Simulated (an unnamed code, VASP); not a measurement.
CoO in VASP and in the unnamed code

```
Co O
1.0
     2.63144    0.00000    0.00000
     0.00000    2.63144    0.00000
     0.00000    0.00000    2.63144
Co O
1 1
Direct
  0.00000 0.00000 0.00000
  0.50000 0.50000 0.50000
```

Alike in both runs: task single point; functional r2SCAN; k mesh 10 × 10 × 10; occupations gaussian, width 0.02 eV; no spin polarisation; Hubbard terms Co d U = 3.32 eV.

```csv
,VASP,unnamed code
version,VASP 6.6.1,unnamed code
potentials or method,"VASP PAW PBE potentials, release 64 (Co, O)","scalar-relativistic, plane waves, PAW"
plane-wave cutoff (eV),520,500
valence electrons in the cell,15,23
```

VASP gave:

| Property | Result |
| --- | --- |
| gap on the k mesh at the Fermi level (eV) | none |
| pressure (GPa) | -24.2 |

**Question.** Estimate the unnamed code's values.

**Answer.** gap on the k mesh at the Fermi level (eV): none; pressure (GPa): -21.6.

The programs project onto different local orbitals, so the same U acts differently. A gap of «none» marks a metal or a gap that the smearing closes. The two sets of potentials don't hold the same shells in valence. The unnamed code warned: «filled_band_counts_differ_across_k_points».

Caveats: the PAW data sets were made with another functional, which shifts forces and pressure a little (VASP); an odd number of electrons without spin polarisation forces a metal; a magnetic or distorted state may lie lower; the run has no spin polarisation; U without spin polarisation on a metal has little footing. Spin polarisation is off, so any magnetic state and its effect on volume and gap are missing.

How long it took:

- unnamed code: 1.9 s of wall time on 1 thread of an AMD EPYC 9R45 (Zen 5), started by `dft run input.yaml --threads 1 --pin off --max-ram 2560MiB --backend cpu --events-out ev --progress --plain --runs-dir out`.

Each run was timed once on a shared host, so it is rough. A run may also have computed things that aren't shown. The unnamed code was a development build. These times show the scale of the cost.
